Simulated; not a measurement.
# Electrostatic potentials at the O nuclei in VO2 at a changed volume

Cell: an entry of the Crystallography Open Database (COD), relaxed with PBE at fixed cell and then changed (volume scaled by 0.94, ions relaxed).

Space group P2_1/c (No. 14); a = 5.2397, b = 4.4248, c = 5.2653 Å, β = 115.24°.

```csv
site,Wyckoff,site symmetry,x,y,z
V,4e,1,0.2466,0.0046,0.2350
O5,4e,1,0.1016,0.7921,0.8960
O9,4e,1,0.4007,0.3001,0.0954
```

One atom of each set is listed.

Method: Kohn–Sham DFT, PBE, plane waves and PAW, scalar-relativistic, collinear spin, 420 eV cutoff, Γ-centred 8×8×8 k-points, Fermi–Dirac smearing 0.05 eV. Start moments as typed (μB): 1 on each V, none on the rest.

The potential at a nucleus is that of all electrons and the other nuclei. A higher potential binds the core electrons more strongly, so differences between sites of one element are the initial-state part of core-level shifts.

Problem. Rank the O sites by the potential at the nucleus, lowest first, and give each against the lowest.
A. O5: 3 V at 1.87–1.89 Å
B. O9: 3 V at 1.85–1.92 Å

Solution. B (0.00 V), A (0.17 V).

Semilocal functionals can leave a metal where correlation in the d or f shell opens a gap in the real compound, and that would change the values at and beside V. At this changed cell the PBE pressure is 21 GPa. All moments are parallel here, as the start or the cell imposes; many such compounds order antiparallel, where fields and spin densities carried over to other atoms largely cancel. The magnetic order is the one that the run reached from its start moments, not necessarily the measured one (the real compound may not order at all).

The run behind this (12 atoms in its input) needed 2.9 min of wall time on 4 threads of AMD EPYC 7B13 (Zen 3), with a peak memory of 2.2 GiB. The command was `dft run input.yaml --threads 4 --pin off --max-ram 8192MiB --backend cpu --events-out ev --progress --plain --runs-dir out`. The host was shared, and the program was a development build.
